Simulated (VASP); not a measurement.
# B (Ia-3d) in VASP: single point with PBE

Aim: the single point of B with PBE.

Everything below comes from runs of VASP 6.6.1. Logs are shortened: lines on timing, memory, paths and dates and some standing lists are left out, and cuts for length are marked.

**1. The crystal as given**

It takes space group Ia-3d (No. 230, cubic). The conventional cell has a = 4.491 Å, b = 4.491 Å, c = 4.491 Å, α = 90.00°, β = 90.00°, γ = 90.00°. B (site symmetry 32) has 3 B at 1.59 Å as nearest neighbours.

The cell was built by a generator and needn't be a form met in nature.

**2. Single point, PBE**

INCAR reads:

```
PREC     = Accurate       # precision mode
ENCUT    = 520            # plane-wave cutoff, eV
EDIFF    = 1E-6           # SCF threshold, eV
ISMEAR   = 0              # smearing method
SIGMA    = 0.1            # smearing width, eV
LREAL    = F              # projectors in reciprocal space
LASPH    = T              # aspherical terms in the spheres
NELM     = 80             # most SCF steps
ALGO     = Normal         # electronic algorithm
ISIF     = 2              # what is computed and relaxed
LWAVE    = F              # write WAVECAR
LCHARG   = F              # write CHGCAR
GGA      = PE             # functional
NBANDS   = 22             # bands
```

KPOINTS reads:

```
Automatic mesh
0
Gamma
  6 6 6
```

POSCAR reads:

```
B
1.0
   -2.2453066800      2.2453066800      2.2453066800
    2.2453066800     -2.2453066800      2.2453066800
    2.2453066800      2.2453066800     -2.2453066800
B
8
Direct
    0.2500000000      0.2500000000      0.2500000000
    0.5000000000      0.0000000000      0.2500000000
    0.0000000000      0.2500000000      0.5000000000
    0.2500000000      0.5000000000      0.0000000000
    0.7500000000      0.7500000000      0.7500000000
    0.5000000000      0.0000000000      0.7500000000
    0.0000000000      0.7500000000      0.5000000000
    0.7500000000      0.5000000000      0.0000000000
```

Potentials or basis: VASP PAW PBE potentials, release 64 (B).

The run is started by

```sh
> cat potpaw_PBE.64/B/POTCAR > POTCAR
> mpirun -np 1 vasp_std > vasp.out
```

OUTCAR:

```text
PREC = Accurate
   ENCUT = 520
   EDIFF = 1E-6
   ISMEAR = 0
   LREAL = F
   LASPH = T
   NELM = 80
   ISIF = 2
   GGA = PE

 ion  position               nearest neighbor table
   1  0.250  0.250  0.250-   2 1.59   3 1.59   4 1.59   5 1.94   5 1.94
   2  0.500  0.000  0.250-   3 1.59   4 1.59   1 1.59   6 1.94   6 1.94
   3  0.000  0.250  0.500-   2 1.59   4 1.59   1 1.59   7 1.94   7 1.94
   4  0.250  0.500  0.000-   2 1.59   1 1.59   3 1.59   8 1.94   8 1.94
   5  0.750  0.750  0.750-   6 1.59   7 1.59   8 1.59   1 1.94   1 1.94
   6  0.500  0.000  0.750-   8 1.59   7 1.59   5 1.59   2 1.94   2 1.94
   7  0.000  0.750  0.500-   6 1.59   5 1.59   8 1.59   3 1.94   3 1.94
   8  0.750  0.500  0.000-   6 1.59   7 1.59   5 1.59   4 1.94   4 1.94

  LATTYP: Found a body centered cubic cell.
 ALAT       =     4.4906133600

  Lattice vectors:

 A1 = (  -2.2453066800,   2.2453066800,   2.2453066800)
 A2 = (   2.2453066800,  -2.2453066800,   2.2453066800)
 A3 = (   2.2453066800,   2.2453066800,  -2.2453066800)

Analysis of symmetry for initial positions (statically):
=====================================================================
 Subroutine PRICEL returns:
 Original cell was already a primitive cell.

 Routine SETGRP: Setting up the symmetry group for a
 body centered cubic supercell.

 Subroutine GETGRP returns: Found 48 space group operations
 (whereof  6 operations were pure point group operations)
 out of a pool of 48 trial point group operations.

The static configuration has the point symmetry S_6 .
 The point group associated with its full space group is O_h .

Analysis of symmetry for dynamics (positions and initial velocities):
=====================================================================
 Subroutine PRICEL returns:
 Original cell was already a primitive cell.

 Routine SETGRP: Setting up the symmetry group for a
 body centered cubic supercell.

 Subroutine GETGRP returns: Found 48 space group operations
 (whereof  6 operations were pure point group operations)
 out of a pool of 48 trial point group operations.

The dynamic configuration has the point symmetry S_6 .
 The point group associated with its full space group is O_h .

 Subroutine INISYM returns: Found 48 space group operations
 (whereof  6 operations are pure point group operations),
 and found     1 'primitive' translations

----------------------------------------------------------------------------------------

                                     Primitive cell

  volume of cell :      45.2780

  direct lattice vectors                    reciprocal lattice vectors
    -2.245306680  2.245306680  2.245306680     0.000000000  0.222686729  0.222686729
     2.245306680 -2.245306680  2.245306680     0.222686729  0.000000000  0.222686729
     2.245306680  2.245306680 -2.245306680     0.222686729  0.222686729  0.000000000

  length of vectors
     3.888985248  3.888985248  3.888985248     0.314926592  0.314926592  0.314926592

  position of ions in fractional coordinates (direct lattice)
     0.250000000  0.250000000  0.250000000
     0.500000000  0.000000000  0.250000000
     0.000000000  0.250000000  0.500000000
     0.250000000  0.500000000  0.000000000
     0.750000000  0.750000000  0.750000000
     0.500000000  0.000000000  0.750000000
     0.000000000  0.750000000  0.500000000
     0.750000000  0.500000000  0.000000000

  ion indices of the primitive-cell ions
   primitive index   ion index
                 1           1
                 2           2
                 3           3
                 4           4
                 5           5
                 6           6
                 7           7
                 8           8

----------------------------------------------------------------------------------------

 KPOINTS: Automatic mesh

Automatic generation of k-mesh.
 Grid dimensions read from file:
 generate k-points for:    6    6    6

 Generating k-lattice:

  Cartesian coordinates                     Fractional coordinates (reciprocal lattice)
     0.000000000  0.037114455  0.037114455     0.166666667  0.000000000  0.000000000
     0.037114455  0.000000000  0.037114455     0.000000000  0.166666667  0.000000000
     0.037114455  0.037114455  0.000000000     0.000000000  0.000000000  0.166666667

  Length of vectors
     0.052487765  0.052487765  0.052487765

  Shift w.r.t. Gamma in fractional coordinates (k-lattice)
     0.000000000  0.000000000  0.000000000

 Subroutine IBZKPT returns following result:
 ===========================================

 Found     16 irreducible k-points:

 Following reciprocal coordinates:
            Coordinates               Weight
  0.000000  0.000000  0.000000      1.000000
  0.166667  0.000000  0.000000     12.000000
  0.333333  0.000000  0.000000     12.000000
  0.500000  0.000000  0.000000      6.000000
  0.166667  0.166667  0.000000     24.000000
  0.333333  0.166667  0.000000     48.000000
[... 8 lines left out ...]
  0.500000  0.500000  0.333333     12.000000
  0.500000  0.500000  0.500000      1.000000
   k-points           NKPTS =     16   k-points in BZ     NKDIM =     16   number of bands    NBANDS=     22
   number of dos      NEDOS =    301   number of ions     NIONS =      8
   total plane-waves  NPLWV =  27000
   dimension x,y,z NGX =    30 NGY =   30 NGZ =   30
   dimension x,y,z NGXF=    60 NGYF=   60 NGZF=   60
   ions per type =               8
   NGX,Y,Z   is equivalent  to a cutoff of  12.82, 12.82, 12.82 a.u.
   NGXF,Y,Z  is equivalent  to a cutoff of  25.65, 25.65, 25.65 a.u.
 SYSTEM =  unknown system
   PREC   = accura    normal or accurate (medium, high low for compatibility)
   ISTART =      0    job   : 0-new  1-cont  2-samecut
   ICHARG =      2    charge: 1-file 2-atom 10-const
   ISPIN  =      1    spin polarized calculation?
   LNONCOLLINEAR =      F non collinear calculations
   LSORBIT =      F    spin-orbit coupling
   LASPH  =      T    aspherical Exc in radial PAW
   ENCUT  =  520.0 eV  38.22 Ry    6.18 a.u.   7.23  7.23  7.23*2*pi/ulx,y,z
   NELM   =     80;   NELMIN=  2; NELMDL= -5     # of ELM steps
   EDIFF  = 0.1E-05   stopping-criterion for ELM
   LREAL  =      F    real-space projection
   EDIFFG = 0.1E-04   stopping-criterion for IOM
   NSW    =      0    number of steps for IOM
   IBRION =     -1    ionic relax: 0-MD 1-quasi-New 2-CG
   NFREE  =      0    steps in history (QN), initial steepest desc. (CG)
   ISIF   =      2    stress and relaxation
   ISYM   =      2    0-nonsym 1-usesym 2-fastsym
   POTIM  = 0.5000    time-step for ionic-motion
   TEBEG  =    0.0;   TEEND  =   0.0 temperature during run
   PSTRESS=    0.0 pullay stress
   NELECT =      24.0000    total number of electrons
   NUPDOWN=      -1.0000    fix difference up-down
   EMIN   =  10.00;   EMAX   =-10.00  energy-range for DOS
   EFERMI =   0.00;   METHOD = LEGACY
   ISMEAR =     0;   SIGMA  =   0.10  broadening in eV -4-tet -1-fermi 0-gaus
   EFERMI_NEDOS =   21; number of points for ismear=-14 and -15
   IALGO  =     38    algorithm
   IMIX   =      4    mixing-type and parameters
     AMIX     =   0.40;   BMIX     =  1.00
     AMIX_MAG =   1.60;   BMIX_MAG =  1.00
  volume/ion in A,a.u.               =       5.66        38.19
  Fermi-wavevector in a.u.,A,eV,Ry     =   1.324899  2.503697 23.883102  1.755358
  Thomas-Fermi vector in A             =   2.454400
   LORBIT       =      0    0 simple, 1 ext, 2 COOP (PROOUT), +10 PAW based schemes
   GGA     = PE    functional components
   LHFCALC =     F    Hartree Fock is set to
   AEXX    =    0.0000 exact exchange contribution
   IVDW    =     0    specifies the selected vdW correction
   LEPSILON=     F    determine dielectric tensor
   LRPA    =     F    only Hartree local field effects (RPA)
 non-spin polarized calculation
 Gauss-broadening in eV      SIGMA  =   0.10
  energy-cutoff  :      520.00
  volume of cell :       45.28
 maximum number of plane-waves:      1264
 NGX is ok and might be reduce to    30
   NGX = 15   NGY = 15   NGZ = 15

 number of electron      24.0000000 magnetization

 Free energy of the ion-electron system (eV)
  ---------------------------------------------------
  ext. energy  EPLUGINS =         0.00000000
  ---------------------------------------------------
  free energy    TOTEN  =       -39.88715048 eV

  energy without entropy =      -39.86266585  energy(sigma->0) =      -39.87490817

 E-fermi :   7.9704     XC(G=0): -12.9878

 val. band max:        7.9061811587   @ k =   0.1667   0.1667   0.0000
 cond. band min:       7.9790642954   @ k =   0.5000   0.5000   0.1667
 fundamental gap:      0.0728831366
 Fermi energy:         7.9704179933

 k-point     1 :       0.0000    0.0000    0.0000
  band No.  band energies     occupation
      1      -8.6269      2.00000
      2       1.8002      2.00000
      3       1.8002      2.00000
      4       2.5943      2.00000
      5       2.5943      2.00000
      6       2.5943      2.00000
[... 14 lines left out ...]
     21      22.1357      0.00000
     22      22.1357      0.00000

 k-point     2 :       0.1667    0.0000    0.0000
  band No.  band energies     occupation
      1      -8.3040      2.00000
      2      -0.6804      2.00000
      3       0.6007      2.00000
      4       0.8713      2.00000
      5       1.5262      2.00000
      6       1.7043      2.00000
[... 14 lines left out ...]
     21      22.9185      0.00000
     22      22.9427      0.00000
[... 323 lines left out ...]
     21      19.9209      0.00000
     22      19.9209      0.00000

 k-point    16 :       0.5000    0.5000    0.5000
  band No.  band energies     occupation
      1      -2.8412      2.00000
      2      -2.8412      2.00000
      3      -2.8412      2.00000
      4      -2.8412      2.00000
      5      -2.8412      2.00000
      6      -2.8412      2.00000
[... 14 lines left out ...]
     21      20.9998      0.00000
     22      20.9998      0.00000

------------------------ aborting loop because EDIFF is reached ----------------------------------------

  FORCE on cell =-STRESS in cart. coord.  units (eV):
  Direction    XX          YY          ZZ          XY          YZ          ZX
  --------------------------------------------------------------------------------------
  -------------------------------------------------------------------------------------
  Total       29.7769121     29.7769121     29.7769121      0.0000000      0.0000000      0.0000000
  in kB     1053.6666760   1053.6666760   1053.6666760      0.0000000      0.0000000      0.0000000
  external PRESSURE =    1053.6666760 kB  Pullay stress =       0.0000000 kB

 VOLUME and BASIS-vectors are now :
 -----------------------------------------------------------------------------
  energy-cutoff  :      520.00
  volume of cell :       45.28
      direct lattice vectors                 reciprocal lattice vectors
    -2.245306680  2.245306680  2.245306680     0.000000000  0.222686729  0.222686729
     2.245306680 -2.245306680  2.245306680     0.222686729  0.000000000  0.222686729
     2.245306680  2.245306680 -2.245306680     0.222686729  0.222686729  0.000000000

 POSITION                                       TOTAL-FORCE (eV/Angst)
 -----------------------------------------------------------------------------------
      0.56133      0.56133      0.56133        -0.000000      0.000000     -0.000000
     -0.56133      1.68398      0.56133        -0.000000      0.000000     -0.000000
      1.68398      0.56133     -0.56133         0.000000     -0.000000     -0.000000
      0.56133     -0.56133      1.68398        -0.000000     -0.000000     -0.000000
      1.68398      1.68398      1.68398         0.000000      0.000000      0.000000
      0.56133      2.80663     -0.56133        -0.000000     -0.000000     -0.000000
      2.80663     -0.56133      0.56133        -0.000000      0.000000      0.000000
     -0.56133      0.56133      2.80663        -0.000000      0.000000      0.000000
 -----------------------------------------------------------------------------------
    total drift:                                0.000000      0.000000     -0.000000

  FREE ENERGIE OF THE ION-ELECTRON SYSTEM (eV)
  ---------------------------------------------------
  free  energy   TOTEN  =       -39.8871504781 eV

  energy  without entropy=      -39.8626658550  energy(sigma->0) =      -39.87490817
```

Wall time 7.3 s (1 thread of Intel Xeon 6975P-C (Granite Rapids), shared host); peak memory 0.15 GiB.

Results:

```yaml
Free_energy: -39.8872 eV
Pressure: 105.4 GPa
Band_gap_on_the_k_mesh: none (metal or under the smearing width)
```

Caveat: the pressure on the cell as given is tens of GPa.
